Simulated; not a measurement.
**MnCd single point**

input.yaml

```yaml
crystal:
  lattice:
    - [3.27798, -0.05779, -0.004408]
    - [-0.05779, 3.087845, -0.049886]
    - [-0.004408, -0.049886, 3.226811]
  atoms:
    - { symbol: Cd, position: [0.99292, 0.10823, 0.950192] }
    - { symbol: Mn, position: [0.473984, 0.485271, 0.469705] }
kpoints:
  mp_grid: { grid: [6, 6, 6], shift: [0.0, 0.0, 0.0] }
magnetization:
  spin_polarized: false
scf:
  occupations: { method: fermi_dirac }
  lower_state_search: "off"
  max_iter: 200
hamiltonian:
  pseudopotentials: { kind: paw }
  xc: pbe
basis:
  ecutwfc: 420
  fft_grid_basis: typed
output:
  forces: true
  stress: true
  eigenvalues: true
  bader: true
  populations: true
  elf: true
  write_potential: true
  volumetric_format: npy
  dos:
    e_range: [-12, 8]
    de: 0.05
    projected: { site_lists: { Cd: [Cd], Mn: [Mn] } }
checkpoint:
  read: saved_state
```

The saved state is an earlier solution for the same cell, perhaps on another mesh. 

Excerpt of what it printed:

```
Free energy (F): -12151.0948 eV
Harris-Foulkes:  -12151.0948 eV  (|F-HF|=5.32e-9)
Internal energy: -12150.9051 eV  (E = F + TS)
E sigma→0 (E₀):  -12150.9999 eV
Entropy (-TS):   -0.1897 eV (-94.833 meV/atom)
Fermi energy:    15.9656 eV
--- Per-component energies (eV) ---
  E_band       = -570.8436
  E_kinetic    = 811.7968
  E_local      = -4593.2865  (includes V_loc(G=0)·N_el)
  E_nonlocal   = 275.7276
  E_hartree    = 2070.4417
  E_xc         = -290.8844
  E_vxc        = -367.8739  (∫ρ·V_xc dr)
  E_paw        = -5382.4003  (= ΣΔE_a)
  E_vpaw       = -838.0929  (= ΣTr[D̂ρ^β])
  E_aug_tail   = 0.0000  (compensation charges beyond the density's cutoff)
  E_ewald      = -5042.3001
  E_smearing   = -0.1897  (= −TS)
--- Stress (GPa, compression-positive) ---
        3.8032       4.9505       0.1158
        4.9505      -5.4013       0.5257
        0.1158       0.5257       3.8373
  P = ⅓ Tr σ = 0.7464 GPa (7.464 kbar)
--- Löwdin populations: 2 sites ---
  site symbol       q [e]
     0     Cd     19.1533
     1     Mn     15.1801
  spilling = 0.0190 (of n_electrons = 35.0000)
--- Bader charges: 2 sites ---
  site symbol  charge [e]  shift [e]
     0     Cd     -0.2248     0.0005
     1     Mn      0.2248     0.0005
```

Origin: a cell with some sites substituted, so it need not be a known compound. Caveats: no spin polarisation, so a magnetic state may lie lower; the k mesh is coarse if the cell is a metal; atoms or cell far from equilibrium.

Timing: the run behind this (2 atoms in its input) took 42 s (wall time) on 2 threads (processor not recorded). The program was a development build.
